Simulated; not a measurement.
An input:

```yaml
crystal:
  lattice:
    - [14.0, 0.0, 0.0]
    - [0.0, 14.4, 0.0]
    - [0.0, 0.0, 14.8]
  atoms:
    - { symbol: Ta, position: [0.5, 0.5, 0.5], spin: 5.0 }
  symmetry: { detect: false, time_reversal: true }
hamiltonian:
  xc: rpbe
  pseudopotentials:
    kind: paw
    paw:
      Ta: "pseudopotentials/Ta.paw"
basis:
  ecutwfc: 420
  fft_grid_basis: typed
kpoints:
  mp_grid: { grid: [1, 1, 1], shift: [0, 0, 0] }
magnetization:
  spin_polarized: true
scf:
  occupations: { method: fermi_dirac, width: 0.01 }
```

Output

```
Warning: where an SCF of this run starts from atoms to list the orders of its open shells, Ta (site 0, from 0) starts with 3.00 μB on its 5d shell, in the place of the 5.00 μB that the deck gives it: its open shells can hold no more by Hund's first rule. To start from spheres of the given moment, type scf.initial_density.shell_occupations: []
Engine: dft, aarch64-unknown-linux-gnu
Pseudopotentials: kind: paw
Pseudopotential: Ta, paw, valence charge 13, recommended cutoff 420 eV (normal) 
Functional definition: RPBE
  parameter kappa = 0.804
  parameter beta = 0.06672455060314922
  exchange = rpbe_x(kappa = kappa, mu = beta*pi^2/3)
  correlation = pbe_c(beta = beta)
Crystal: 1 atoms, lattice volume = 2983.680 Å³
Basis set: ecut = 420 eV, 58327 PW (Γ)
Bands: 13, of which v1, the nominal top of the filled ones, is band 7 counted from 1 (6 counted from 0)
Symmetry: 1 space group operations
k-points: 1
Non-local potential: Ta, projectors of the file, l = 0: 3, l = 1: 2, l = 2: 2, l = 3: 1
PAW form: soft (Blöchl's): semilocal exchange-correlation on the pseudo side does not see the compensation charge
PAW frozen core: Ta, regenerated for the run's functional, and the local potential with it (the file was generated under x = pbe(κ = 0.804, μ = 0.2195149727645171), c = pbe(β = 0.06672455060314922))
PAW one-centre angular grid: Ta, 590 points (default); XC on 64 Gauss nodes
Initial density: superposition of atomic densities (neutral atoms: chi_scale 0, normalization atom)
Starting moments: Σ|m| = 5 μB on 1 of 1 site
Initial wavefunctions: pseudopotential atomic-orbital guess
Functional: x = rpbe, c = pbe(β = 0.06672455060314922)
iter 1 solved again at ethr=5.03e-5 eV; its pass at ethr=3.10e-3 eV (dr2=6.54e-3 eV) is discarded
SCF iter   1: F=—  HF=-9936.907899 eV  |F-HF|=—  |Δ(HF+E_count)|=         —  Δρ=4.73e-4 (↑4.73e-4 ↓3.68e-4)  dr2=7.69e-3  dr2_m=4.05e-3  M=3.000 μB ∫|m|=3.006 μB  β_m=0.30  ethr=5.03e-5  ⟨swp⟩=2.5  Hψ=220  notcnv=0
Mixer restart at iter 1: flushing history
spin=Collinear: Resta preconditioning applied to the charge; magnetization (m = ρ↑ − ρ↓) channel mixes plain (no charge-response kernel on spin).
SCF iter   2: F=—  HF=-9936.954350 eV  |F-HF|=—  |Δ(HF+E_count)|=         —  Δρ=4.94e-3 (↑4.94e-3 ↓2.53e-4)  dr2=2.41e-1  dr2_m=1.68e-1  M=3.000 μB ∫|m|=3.012 μB  β_m=0.30  ethr=5.03e-5  ⟨swp⟩=2.5  Hψ=51  notcnv=0
Mixer restart at iter 2: flushing history
SCF iter   3: F=—  HF=-9937.432592 eV  |F-HF|=—  |Δ(HF+E_count)|=         —  Δρ=4.36e-3 (↑4.36e-3 ↓1.87e-4)  dr2=1.87e-1  dr2_m=1.33e-1  M=3.000 μB ∫|m|=3.017 μB  β_m=1.00  ethr=5.03e-5  ⟨swp⟩=3.0  Hψ=56  notcnv=0
SCF iter   4: F=—  HF=-9937.300735 eV  |F-HF|=—  |Δ(HF+E_count)|=   1.32e-1  Δρ=2.34e-4 (↑2.34e-4 ↓1.21e-4)  dr2=7.22e-4  dr2_m=7.42e-4  M=3.000 μB ∫|m|=3.024 μB  β_m=0.30  ethr=3.85e-4  ⟨swp⟩=3.0  Hψ=61  notcnv=0
SCF iter   5: F=—  HF=-9937.302035 eV  |F-HF|=—  |Δ(HF+E_count)|=   1.30e-3  Δρ=1.72e-4 (↑1.72e-4 ↓8.82e-5)  dr2=3.32e-4  dr2_m=4.05e-4  M=3.000 μB ∫|m|=3.025 μB  β_m=0.65  ethr=5.56e-6  ⟨swp⟩=3.0  Hψ=56  notcnv=0  defer=1
SCF iter   6: F=—  HF=-9937.303695 eV  |F-HF|=—  |Δ(HF+E_count)|=   1.66e-3  Δρ=1.60e-5 (↑1.60e-5 ↓8.63e-6)  dr2=6.60e-6  dr2_m=2.67e-6  M=3.000 μB ∫|m|=3.026 μB  β_m=0.62  ethr=2.55e-6  ⟨swp⟩=2.5  Hψ=53  notcnv=0  defer=1
SCF iter   7: F=—  HF=-9937.303709 eV  |F-HF|=—  |Δ(HF+E_count)|=   1.39e-5  Δρ=3.33e-6 (↑3.33e-6 ↓1.71e-6)  dr2=2.41e-7  dr2_m=8.15e-8  M=3.000 μB ∫|m|=3.026 μB  β_m=0.81  ethr=5.07e-8  ⟨swp⟩=2.0  Hψ=37  notcnv=0  defer=1
SCF iter   8: F=—  HF=-9937.303710 eV  |F-HF|=—  |Δ(HF+E_count)|=   7.78e-7  Δρ=1.21e-6 (↑1.21e-6 ↓5.12e-7)  dr2=6.97e-8  dr2_m=1.04e-8  M=3.000 μB ∫|m|=3.026 μB  β_m=0.70  ethr=1.85e-9  ⟨swp⟩=2.5  Hψ=37  notcnv=0  defer=1
SCF iter   9: F=—  HF=-9937.303710 eV  |F-HF|=—  |Δ(HF+E_count)|=   3.13e-9  Δρ=5.95e-7 (↑5.95e-7 ↓3.60e-7)  dr2=5.60e-9  dr2_m=4.80e-9  M=3.000 μB ∫|m|=3.026 μB  β_m=0.85  ethr=5.36e-10  ⟨swp⟩=1.0  Hψ=65  notcnv=0
SCF iter  10: F=-9937.303710 eV  HF=-9937.303710 eV  |F-HF|=5.70e-9  |Δ(HF+E_count)|=   3.19e-8  Δρ=3.91e-7 (↑3.91e-7 ↓2.26e-7)  dr2=1.96e-9  dr2_m=2.03e-9  M=3.000 μB ∫|m|=3.026 μB  ethr=4.31e-11  ⟨swp⟩=3.0  Hψ=51  notcnv=0
SCF 1 converged in 10 iterations: F = -9937.303710 eV  dr2 = 1.96e-9
iteration 10: the least curvature of the free energy that was read at this close is 0.001 (0.099 in the run's own bands): near zero (its residual is 0.005), and the free energy falls along no way that was tried (none was if the reading's last walks met no value under 0.05)
SCF converged after 10 iterations
Magnetization: 3.0000 μB (8.0000 up, 5.0000 down)
Absolute magnetization: 3.0274 μB (∫|ρ↑−ρ↓|, with the PAW one-centre terms)
Spin contamination: 0.0082 ħ² per cell (⟨S²⟩ above its minimum at these occupations)
Per-site moments (μB) at R_I (Å): [(3.0000482963119253, 5.775)]
Free energy (F): -9937.303710 eV
Harris-Foulkes:  -9937.303710 eV  (|F-HF|=5.70e-9)
Internal energy: -9937.303710 eV  (E = F + TS)
E sigma→0 (E₀):  -9937.303710 eV
Fermi energy:    -3.831949 eV
--- Per-component energies (eV) ---
  E_band       = -400.566927
  E_kinetic    = 357.971897
  E_local      = -2431.409712  (includes V_loc(G=0)·N_el)
  E_nonlocal   = 14.591161
  E_hartree    = 981.065965
  E_xc         = -212.518634
  E_vxc        = -194.865618  (∫ρ·V_xc dr)
  E_paw        = -8407.357389  (= ΣΔE_a)
  E_vpaw       = -108.986675  (= ΣTr[D̂ρ^β])
  E_aug_tail   = 0.000150  (compensation charges beyond the density's cutoff)
  E_ewald      = -239.619320
  E_core_change = -0.027827  (= ΣΔE_core)
  E_smearing   = -0.000000  (= −TS)
  E_closure    = -0.000000  (closes the sum)
  Σ components = -9937.303710   (vs F -9937.303710, Δ=0.00e0)
--- Band table (eV) ---
  k-point 0 ↑: bands = ["-72.8960", "-39.5260", "-39.5260", "-39.5259", "-5.5731", "-4.2124", "-4.2122", "-4.2122", "-3.4558", "-3.4556", "-1.3849", "-1.3840", "-1.3830"]
  k-point 0 ↓: bands = ["-71.9392", "-38.1795", "-38.1793", "-38.1793", "-4.4060", "-2.5849", "-2.5846", "-2.0165", "-2.0163", "-2.0160", "-0.8786", "-0.8770", "-0.8742"]
```

Launched by

```sh
dft run input.yaml --threads 4 --pin off --max-ram 8192MiB --backend cpu --events-out ev --progress --plain --runs-dir out
```

On 4 threads of Arm Neoverse V2 (shared host) this took about 23 s of wall time and 82 s of CPU time, with 1.5 GiB at the peak.
